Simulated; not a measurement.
Suppose YHgTe₂ takes space group P6/mmm (No. 191), with Y on 1b; Hg on 1a; Te on 2e.

Level of theory: DFT PBE, scalar-relativistic, plane waves, PAW. Cutoff 420 eV, Γ-centred mesh, Gaussian smearing, no spin polarisation.

Formation energies are uncorrected and refer to the elements' standard structures at the same level. The references include crystalline Hg.

**Question.** Give the relaxed lattice parameters and positions.

**Answer.**

Space group P6/mmm (No. 191). a = 4.559 Å, b = 4.559 Å, c = 10.778 Å, α = 90.00°, β = 90.00°, γ = 120.00°
```csv
atom,site,symmetry,x,y,z
Y,1b,6/mmm,0.0000,0.0000,0.5000
Hg,1a,6/mmm,0.0000,0.0000,0.0000
Te,2e,6mm,0.0000,0.0000,0.2426
```

Y is surrounded by 2 Te at 2.77 Å; around Hg lie 2 Te at 2.62 Å; around Te lie 1 Hg at 2.62 Å and 1 Y at 2.77 Å. Another local minimum with the same sites may exist.

**Question.** Where does its energy lie, and is it a metal?

**Answer.** The formation energy is +0.20 eV/atom and the gap on the 12×12×6 mesh of the 4-atom cell is 0 eV (a metal). The separate elements lie lower, so it is unstable against them.

The last run used Gaussian smearing of 0.10 eV. Spin–orbit coupling, which can matter for Hg and Te, is left out. The cell is a metal run without spin; a magnetic state may lie lower. The reference form of Te is held partly by dispersion forces, which this level lacks. Symmetry constrained the relaxation, so the result can be a saddle point. Another cell of YHgTe2 relaxed alike, in P-3m1, lies 1.01 eV/atom lower, so this cell isn't the stable form at this level.

Wall-clock times with 4 atoms in the input, where recorded: PBE single point, 5.5 s; PBE cell relaxation (4 runs), 68 s to 2.4 min each. They ran on one thread of Arm Neoverse V1. Launch command: `dft run input.yaml --threads 1 --pin off --max-ram 2560MiB --backend cpu --events-out ev --progress --plain --runs-dir out`. Each time covers all that its run computed. The hosts were shared, so the times are rough. The program was a development build.
